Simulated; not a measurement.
All numbers below come from DFT PBE, scalar-relativistic, plane waves, PAW. All cells share a 420 eV cutoff and Γ-centred k meshes spaced about 0.3 Å⁻¹ or finer (0.25 for metals, 2π included). No spin polarisation in the final relaxations.

These are static total energies at zero pressure. All come from trial cells, and lower structures may exist.

**Question.** These unrelaxed guesses for TiGe₄W are each relaxed within their symmetry. Order them by the energy at which they end, lowest first.
A.

Space group I422 (No. 97). a = 6.214 Å, b = 6.214 Å, c = 4.983 Å, α = 90.00°, β = 90.00°, γ = 90.00°
```tsv
atom	site	symmetry	x	y	z
Ti	2b	422	0.0000	0.0000	0.5000
Ge	8j	..2	0.1630	0.6630	0.2500
W	2a	422	0.0000	0.0000	0.0000
```

B.

Space group F222 (No. 22). a = 5.170 Å, b = 8.830 Å, c = 9.100 Å, α = 90.00°, β = 90.00°, γ = 90.00°
```
atom  site  symmetry       x       y       z
  Ti    4a       222  0.0000  0.0000  0.0000
  Ge    8f       .2. 0.5000  0.1640  0.0000
  Ge    8i       .2. 0.7500  0.5860  0.2500
   W    4d       222  0.7500  0.2500  0.2500
```

C.

Space group P4/nmm:1 (No. 129). a = 3.486 Å, b = 3.486 Å, c = 17.080 Å, α = 90.00°, β = 90.00°, γ = 90.00°
| atom | site | symmetry | x | y | z |
| --- | --- | --- | --- | --- | --- |
| Ti | 2c | 4mm | 0.0000 | 0.5000 | 0.1250 |
| Ge | 2c | 4mm | 0.5000 | 0.0000 | 0.0417 |
| Ge | 2c | 4mm | 0.5000 | 0.0000 | 0.2083 |
| Ge | 2c | 4mm | 0.0000 | 0.5000 | 0.2917 |
| Ge | 2c | 4mm | 0.0000 | 0.5000 | 0.4583 |
| W | 2c | 4mm | 0.5000 | 0.0000 | 0.3750 |

**Answer.** B (ends in F222, 0 meV/atom), C (ends in P4/nmm, 14 meV/atom), A (ends in I422, 95 meV/atom).

The k mesh leaves some 4 meV/atom of noise in the energy of each metallic cell. Spin–orbit coupling, which can matter for W, is left out. With atoms moved at random, F222 and P4/nmm came back. Without a clear test, and held by symmetry: I422.

Some structure types and database cells were kept out of the candidates from the start, so a known form may be missing.

Timing: 6 of the runs behind this (PBE cell relaxation; inputs of 6 to 12 atoms) needed 16 s to 2.2 min of wall time each (median 50 s), on one thread of Intel Xeon 6975P-C (Granite Rapids). Launch command: `dft run input.yaml --threads 1 --pin off --max-ram 2560MiB --backend cpu --events-out ev --progress --plain --runs-dir out`. The hosts were shared, and the program was a development build.
